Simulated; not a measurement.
These are results of DFT PBE, scalar-relativistic, plane waves, PAW, not measurements. Each cell gets a short relaxation within its symmetry: 420 eV, a coarse mesh through Γ, smearing of 0.15 eV, at most 16 steps to 0.08 eV/Å and 0.8 GPa. Magnetic atoms start with parallel moments. Energies are free energies per atom, good to about 0.1 eV/atom between metallic cells, end volumes are rough, and groups of ends are read at 0.1 Å.

Two unrelaxed guesses for InMoSe3:

A.

Space group P6_3/mmc (No. 194). a = 6.852 Å, b = 6.852 Å, c = 5.739 Å, α = 90.00°, β = 90.00°, γ = 120.00°
```
atom  site  symmetry       x       y       z
  In    2d      -6m2  0.3333  0.6667  0.7500
  Mo    2a      -3m. 0.0000  0.0000  0.0000
  Se    6h       mm2  0.1545  0.8455  0.2500
```

B.

Space group Pm-3m (No. 221). a = 4.960 Å, b = 4.960 Å, c = 4.960 Å, α = 90.00°, β = 90.00°, γ = 90.00°
```csv
atom,site,symmetry,x,y,z
In,1b,m-3m,0.5000,0.5000,0.5000
Mo,1a,m-3m,0.0000,0.0000,0.0000
Se,3d,4/mm.m,0.5000,0.0000,0.0000
```

Question: Compare their energies before and after the relaxation.

Answer: As given, B is lower by 0.19 eV/atom. Relaxed, A is lower by 0.22 eV/atom, so the order turns round. A goes from P6_3/mmc at 23.3 Å³/atom to P6_3/mmc at 26.9 Å³/atom and gains 0.42 eV/atom. B goes from Pm-3m at 24.4 Å³/atom to Pm-3m at 25.8 Å³/atom and gains 0.01 eV/atom. The closest pair in A goes from Mo–Se at 2.33 Å to Mo–Se at 2.55 Å. The closest pair in B goes from Mo–Se at 2.48 Å to Mo–Se at 2.53 Å. At the end: counting Se atoms around In and Mo (those within 1.25 times the shortest such distance or 1.15 times the sum of covalent radii, 1.27 where that leaves under three; the shortest distance is added where it exceeds 1.18 times the sum of covalent radii), A and B both have In 12 from 3.6 Å, Mo 6. The lowest end among all the guesses of this search lies 0.22 eV/atom under the better of the two.

Other magnetic orders may lie lower.

Timing: of two of the runs behind this (PBE cell relaxation; inputs of 5 to 10 atoms), the shorter took 15 s of wall time and the longer 82 s, on one thread of AMD EPYC 7R43 (Zen 3). Launch command: `dft run input.yaml --threads 1 --pin off --max-ram 2560MiB --backend cpu --events-out ev --progress --plain --runs-dir out`. The hosts were shared, so the times are rough. The program was a development build.
